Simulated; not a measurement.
**Ag3P8, a cell with a point defect**

```
Ag P
1.0
     6.10913   -0.01094    0.01760
    -0.00890    4.73973   -0.01026
     3.07312   -0.01998    7.36714
Ag P
3 8
Cartesian
  5.7543 2.1504 3.1433
  4.9912 4.5435 0.7802
  3.2363 2.5257 4.4923
  5.5920 3.5498 5.1389
  8.1964 1.2673 6.0064
  3.2888 1.1244 2.0744
  0.9376 3.6306 1.4120
  6.6871 0.4286 4.4343
  6.8565 2.7267 6.7944
  2.4615 4.2513 2.8598
  2.2442 1.6959 0.4182
```

Level: PBE, no spin polarisation; 420 eV; 3×4×3 (shifted by 0, 0.5, 0.5 steps) mesh; fermi-dirac occupations (width 0.1 eV); the program, fixed geometry.

(1) Which atom feels the largest force, and which way?

(2) What does the stress say?

(3) What is the formation energy?

(4) Metal or insulator?

Origin: a cell with a point defect, so it need not be a known compound. Caveats: the k mesh is coarse if the cell is a metal; atoms or cell far from equilibrium.

Answers

(1) The largest is on P6: 4.07 eV/Å, components (3.26, 2.26, 0.89). It makes 134° with the line to a nearest neighbour, P10 at 1.98 Å.

(2) The pressure is 6.3 GPa (compression positive), so with the atoms held at these fractions the cell would first expand; the forces are large, so a full relaxation may end otherwise. The principal stresses 1.4, 4.3, 13.3 GPa differ, so its shape would change too.

(3) 0.19 eV an atom against the elements' usual phases (free molecules for gases, crystals otherwise, with no correction for O₂ or N₂), so at this geometry it isn't bound against them. Relaxing would lower it.

(4) It is a metal, with about 3.5 states/eV a cell as the mean within 0.25 eV of the Fermi level, mostly P p (75 %).

The run behind this (11 atoms in its input) took 31 s (wall time) on 2 threads (processor not recorded). The program was a development build.
